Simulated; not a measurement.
**A sheet of Ta2NF2 under strain**

A free-standing layer, 5 atoms in a cell of 3.280 × 3.280 Å at 120° (terminated MXene, fcc type), 4.66 Å between its outer nuclei, built from a prototype, its stability not tested in these runs. The program: PBE+D3(BJ), PAW, 420 eV, 12×12×1 mesh. It is strained by x per cent equally along both axes, atoms relaxed; y is the tensile stress along x per length. The small cell can't ripple, as a free sheet would under compression.

```tsv
x (%)	y (N/m)	vacuum level over E_F (eV)
-4.0	-9.67	3.38
-2.0	-4.74	3.42
0.0	0.00	3.58
2.0	4.12	3.73
4.0	7.43	3.85
7.0	?	?
```

**Question.** Fit y = c1 x + c2 x² to the other rows, give the stiffness, and predict the missing row.

**Answer.** Least squares on the rows shown. y = 2.153 x − 0.07044 x². The stiffness C11 + C12 is 100 c1 = 215 N/m, and the parabola would peak at x = 15 %, far outside the rows, so that is no strength. With a term in x³ added, the coefficient of x becomes 2.241, 4 % more, which shows how far this figure hangs on the form. At x = 7.0 the fit asked for gives 11.62 N/m. The run gave 12.44 N/m, so the fit is 0.82 N/m too low, 3.7 % of the span of the series, against an rms of 0.10 N/m on the fitted rows. The row lies outside the fitted range. With a term in x³ added, a fit to the same known rows predicts 10.02 N/m, further off still.

In the withheld run the vacuum level lies 3.97 eV over E_F. Spin polarisation was left out, and a magnetic state may lie lower. Spin–orbit coupling is left out, which can shift energies with elements as heavy as these.

Wall-clock times with 5 atoms in the input, where recorded: PBE+D3(BJ) relaxation (5 runs), 45 to 76 s each on one thread (processor not recorded); PBE+D3(BJ) cell relaxation, 1.8 min on 2 threads of Arm Neoverse N1. Launch command of the longest: `dft run input.yaml --threads 2 --pin off --max-ram 6144MiB --backend cpu --events-out ev --progress --plain --runs-dir out`. Each time covers all that its run computed. Some hosts were shared, and the program was a development build.
